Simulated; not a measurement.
Computed with DFT PBE, scalar-relativistic, plane waves, PAW. All cells share a 420 eV cutoff and Γ-centred k meshes spaced at most about 0.3 Å⁻¹ (2π included). No spin polarisation.

These are static total energies at zero pressure.

Compare these two cells of Mg2ZnS3, each relaxed at this level.

A.

```
Mg Zn S
1.0
    -1.98187    1.98187    8.43808
     1.98187   -1.98187    8.43808
     1.98187    1.98187   -8.43808
Mg Zn S
2 1 3
Direct
  0.83611 0.83611 0.00000
  0.16389 0.16389 0.00000
  0.50000 0.50000 0.00000
  0.42194 0.92194 0.50000
  0.07806 0.57806 0.50000
  0.75000 0.25000 0.50000
```

B.

```
Mg Zn S
1.0
    -1.98320    5.95784    2.80688
     1.98320   -5.95784    2.80688
     1.98320    5.95784   -2.80688
Mg Zn S
2 1 3
Direct
  0.33470 0.99974 0.33497
  0.66477 0.99974 0.66504
  0.00102 0.00102 0.00000
  0.76475 0.26475 0.50000
  0.07979 0.24238 0.83741
  0.40497 0.24238 0.16259
```

Task: Which arrangement of the elements on these sites is preferred, and by what margin?

Result: They are level within the accuracy (under 1 meV/atom apart). The two share one framework of sites and differ in which element sits where. A has Mg and Zn ordered on zinc blende sites, space group I-4m2 (No. 119), 22.1 Å³/atom and a gap of 2.78 eV on its mesh; B has Mg and Zn ordered on zinc blende sites, space group Imm2 (No. 44), 22.1 Å³/atom and a gap of 2.85 eV. Counting S atoms around Mg and Zn (those within 1.25 times the shortest such distance or 1.15 times the sum of covalent radii, 1.27 where that leaves under three), A and B both have Mg 4, Zn 4. In A, Mg has 4 S at 2.45–2.46 Å; around Zn lie 4 S at 2.38 Å; S on a site of symmetry 2mm is surrounded by 2 Zn at 2.38 Å and 2 Mg at 2.45 Å; 1 more site not described. In B, Mg has 4 S at 2.45–2.47 Å; Zn is surrounded by 4 S at 2.36–2.39 Å; around S on a site of symmetry mm2 lie 2 Zn at 2.39 Å and 2 Mg at 2.47 Å; 1 more site not described. Both come from invented guesses. The lowest form computed isn't among them: it has Mg and Zn ordered on wurtzite sites, space group Cmc2_1 (No. 36), 22.1 Å³/atom and lies 7 meV/atom below the best shown.

Kohn–Sham gaps at this level usually fall short of measured ones. Cells relaxed within their symmetry can be saddle points.
